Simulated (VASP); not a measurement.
A VASP 6.6.1 single-point calculation on AlAs

INCAR

```
EDIFF = 1E-7
ENCUT = 520
LREAL = .FALSE.
NELM = 120
LCHARG = .FALSE.
IBRION = -1
NSW = 0
LASPH = .TRUE.
ISIF = 2
NBANDS = 11
PREC = Accurate
SIGMA = 0.02
GGA = AM
ISMEAR = -1
LWAVE = .FALSE.
```

KPOINTS

```
KPOINTS created by Atomic Simulation Environment
0
Gamma
8 8 8
0 0 0
```

POSCAR

```
Al As
 1.0000000000000000
     0.0000000000000000    2.8389246376999999    2.8673138841000001
     2.8389246376999999    0.0000000000000000    2.8673138841000001
     2.8389246376999999    2.8389246376999999    0.0000000000000000
 Al  As
   1   1
Cartesian
  0.0000000000000000  0.0000000000000000  0.0000000000000000
  1.4194623188500000  1.4194623188500000  1.4336569420499998
```

The recommended PBE PAW datasets give the neutral cell 8 valence electrons.

Command

```
mpirun -np 1 vasp_std
```

Predict the outcome of this run.

It converged. Results: gap between bands v and c on the k mesh 1.39 eV; least direct gap on the k mesh 1.88 eV; pressure -0.3 GPa. Band v is the last that the valence electrons fill when counted band by band, and c is the next.

OSZICAR

```
N       E                     dE             d eps       ncg     rms          rms(c)
DAV:   1     0.137902123670E+02    0.13790E+02   -0.29300E+03  1306   0.540E+02
DAV:   2    -0.886240589997E+01   -0.22653E+02   -0.21276E+02  1669   0.876E+01
DAV:   3    -0.989091900769E+01   -0.10285E+01   -0.10262E+01  1641   0.184E+01
DAV:   4    -0.989874994259E+01   -0.78309E-02   -0.78303E-02  1520   0.190E+00
DAV:   5    -0.989888829647E+01   -0.13835E-03   -0.13835E-03  1589   0.247E-01    0.324E+00
DAV:   6    -0.969172440339E+01    0.20716E+00   -0.34379E-01  1445   0.211E+00    0.184E+00
DAV:   7    -0.965269328615E+01    0.39031E-01   -0.16663E-01  1478   0.161E+00    0.660E-01
DAV:   8    -0.965319344918E+01   -0.50016E-03   -0.12298E-02  1424   0.523E-01    0.117E-01
DAV:   9    -0.965335065691E+01   -0.15721E-03   -0.47727E-04  1582   0.120E-01    0.630E-02
DAV:  10    -0.965356443134E+01   -0.21377E-03   -0.32375E-04  1420   0.952E-02    0.713E-03
DAV:  11    -0.965357122737E+01   -0.67960E-05   -0.25307E-05  1600   0.229E-02    0.710E-03
DAV:  12    -0.965357121275E+01    0.14623E-07   -0.24123E-06  1457   0.805E-03    0.240E-03
DAV:  13    -0.965357131940E+01   -0.10665E-06   -0.57115E-07  1574   0.384E-03    0.175E-03
DAV:  14    -0.965357136329E+01   -0.43890E-07   -0.60380E-08  1177   0.109E-03
   1 F= -.96535714E+01 E0= -.96535714E+01  d E =-.513714E-12
```

Standard output (part)

```
POSCAR found type information on POSCAR AlAs
 POSCAR found :  2 types and       2 ions
 LDA part: xc-table for (Slater+PW92), standard interpolation
 POSCAR, INCAR and KPOINTS ok, starting setup
 WAVECAR not read
 entering main loop
```

On sound settings PBE gives a gap of 1.44 eV on its mesh and a pressure of 1.3 GPa for the intended cell.

The VASP run behind this (2 atoms in its input) took 25 s on one MPI rank of Intel Xeon Platinum 8488C. The host was shared with other jobs.
